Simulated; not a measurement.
The calculation used an electronic-structure code, DFT PBE, scalar-relativistic, plane waves, PAW. All cells share a 420 eV cutoff and Γ-centred k meshes spaced at most about 0.3 Å⁻¹ (about 0.25 or finer for metals, 2π included). Spin is collinear in cells that carry moments; the others ran without spin or lost their moments.

Each guess is relaxed in cell and atoms at zero pressure, on a coarse mesh first where it starts far from rest and then on a converged one. The steps can't lower the symmetry of the start, but it can rise. Energies are static (0 K, no zero-point motion).

Two unrelaxed guesses for AgCl6:

A.

```xyz
7
Lattice="5.6622 0.0000 0.0000 0.0000 5.6622 0.0000 0.0000 0.0000 5.6622" Properties=species:S:1:pos:R:3 pbc="T T T"
Ag    0.0000    0.0000    0.0000
Cl    1.1721    2.8311    2.8311
Cl    2.8311    1.1721    2.8311
Cl    4.4901    2.8311    2.8311
Cl    2.8311    4.4901    2.8311
Cl    2.8311    2.8311    1.1721
Cl    2.8311    2.8311    4.4901
```

B.

```xyz
7
Lattice="-4.0054 4.0054 4.0054 4.0054 -4.0054 4.0054 4.0054 4.0054 -4.0054" Properties=species:S:1:pos:R:3 pbc="T T T"
Ag    0.0000    0.0000    0.0000
Cl    2.3343    0.0000    0.0000
Cl    5.6765    0.0000    0.0000
Cl    0.0000    2.3343    0.0000
Cl    0.0000    5.6765    0.0000
Cl    0.0000    0.0000    2.3343
Cl    0.0000    0.0000    5.6765
```

Question: Where do they end, and which end is lower?

Answer: B ends lower, by 297 meV/atom. A: Pm-3m at 25.9 Å³/atom → Pm-3m at 56.7 Å³/atom; B: Im-3m at 36.7 Å³/atom → Im-3m at 28.3 Å³/atom. Counting Cl atoms around Ag (those within 1.25 times the shortest such distance or 1.15 times the sum of covalent radii; the shortest distance is added where it is long for a bond), the end of A has Ag 24 from 5.3 Å and the end of B has Ag 6. The end of A and the end of B both hold Cl–Cl pairs. End of A. Conventional cell: a = 7.351 Å. Around Ag lie 24 Cl at 5.30 Å (long contacts); Cl has 1 Cl at 2.05 Å, 4 Cl at 3.75 Å, 4 Ag at 5.30 Å and 9 Cl at 5.31–5.40 Å. End of B. Conventional cell: a = 7.347 Å. Around Ag lie 6 Cl at 2.58 Å; around Cl lie 1 Cl at 2.18 Å and 1 Ag at 2.58 Å.

Ends held by symmetry can be saddle points. Even the lowest of the cells shown lies +0.04 eV/atom against the elements. No dispersion correction is applied, so the spacing and binding between layers, chains or molecules are poorly described (Pm-3m), and this can change margins and order among such cells. In Im-3m an odd number of electrons in the primitive cell allows no gap without spin; a larger cell or a magnetic state could open one. A magnetic state wasn't ruled out in cells without spin, among them Im-3m. The magnetic state reached may not be the lowest. Some structure types and database cells were kept out of the candidates from the start, so a known form may be missing.
